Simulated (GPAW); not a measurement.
TiC:

```
Ti C
1.0
     3.04209    0.00000    0.00000
    -1.52104    2.63452    0.00000
     0.00000    0.00000    2.69797
Ti C
1 1
Direct
  0.00000 0.00000 0.50000
  0.33333 0.66667 0.00000
```

The cell was built by a generator and needn't be a form met in nature.

- Program: GPAW 26.7.0
- Task: relaxation of cell and atoms
- Functional: BLYP
- Dispersion: D3(BJ)
- Potentials or basis: PAW data sets generated in the run's folder for this functional
- Cutoff: 800 eV
- Basis: pw
- k mesh: 10 × 10 × 10
- Occupations: fermi-dirac, width 0.05 eV
- Spin: no spin polarisation

At the start: pressure -7.2 GPa; volume 10.81 Å³/atom.

Problem. Where does the relaxation end?

Solution. Over 5 steps the energy falls by 7.5 meV/atom and the volume is 10.46 Å³/atom (-3.3 %); space group P-6m2 (No. 187, to 0.05 Å).

The path:
```tsv
step	energy change (eV)	largest force (eV/Å)	pressure (GPa)	volume (Å³)
1	0.0000	0.0000	-7.20	21.62
2	-0.0079	0.0000	-5.06	21.40
3	-0.0143	0.0000	0.18	20.89
4	-0.0144	0.0000	0.03	20.90
5	-0.0149	0.0000	-0.24	20.91
```

Final structure:
```
CELL_PARAMETERS angstrom
3.00189 0.00000 0.00000
-1.50095 2.59971 0.00000
0.00000 0.00000 2.67969
ATOMIC_POSITIONS crystal
Ti 0.00000 0.00000 0.50000
C 0.33333 0.66667 0.00000
```

Caveat: the real-space grid changes only in steps as the cell moves.

Cost: the BLYP+D3(BJ) cell relaxation behind this (2 atoms in its input) took 1.7 min (wall time) on one thread of Arm Neoverse V1. The host was shared, so the time is rough.
